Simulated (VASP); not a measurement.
# C: free atom by spin multiplicity

C, atom in box, 1 atom in the cell. LDA, fixed spin multiplicity; PAW potentials C (LDA set).

Vacuum (Å): 15.

## Input

INCAR.step1:
```
SYSTEM = C
ALGO = All
EDIFF = 1E-5
ENCUT = 700
GGA = CA
ISMEAR = 0
ISPIN = 2
ISYM = 0
LASPH = .True.
LCHARG = .False.
LMAXMIX = 4
LORBIT = 11
LREAL = .False.
LWAVE = .False.
MAGMOM = 0
NBANDS = 12
NELM = 70
NUPDOWN = 0
PREC = Accurate
SIGMA = 0.002
VOSKOWN = 1
```

INCAR.step2, as INCAR.step1 but for:
```
- MAGMOM = 0
- NUPDOWN = 0
+ MAGMOM = 2
+ NUPDOWN = 2
```

INCAR.step3 changes the same tags again: MAGMOM = 4; NUPDOWN = 4.

KPOINTS:
```
k-points
0
Gamma
  1 1 1
```

POSCAR:
```
C
1.0
   15.0000000000      0.0000000000      0.0000000000
    0.0000000000     15.3000000000      0.0000000000
    0.0000000000      0.0000000000     15.6000000000
C
1
Direct
    0.5000000000      0.5000000000      0.5000000000
```

Commands (each step's output is kept before the next begins):
```
cat potpaw_LDA.64/C/POTCAR > POTCAR
cp INCAR.step1 INCAR
mpirun -np 4 vasp_gam > vasp.out
rm WAVECAR CHG
cp INCAR.step2 INCAR
mpirun -np 4 vasp_gam > vasp.out
rm WAVECAR CHG
cp INCAR.step3 INCAR
mpirun -np 4 vasp_gam > vasp.out
```

## Result

- Unpaired electrons plus one, at the lowest energy: 3
- Energy of the lowest multiplicity (eV, against VASP's reference atom): -1.20

Energy by multiplicity:

| Unpaired electrons plus one | Energy (eV) | Whole occupations |
|---|---|---|
| 1 | 0.644 | yes |
| 3 | 0.000 | no |
| 5 | 4.061 | yes |

Limits: Fractional occupations mean that levels of one energy share electrons, so the energy isn't that of a single atomic state; A fixed number of unpaired electrons doesn't make a pure spin state.

VASP 6.6.1 took 157 s on 4 cores (AMD EPYC 9R45 (Zen 5)), a shared host.
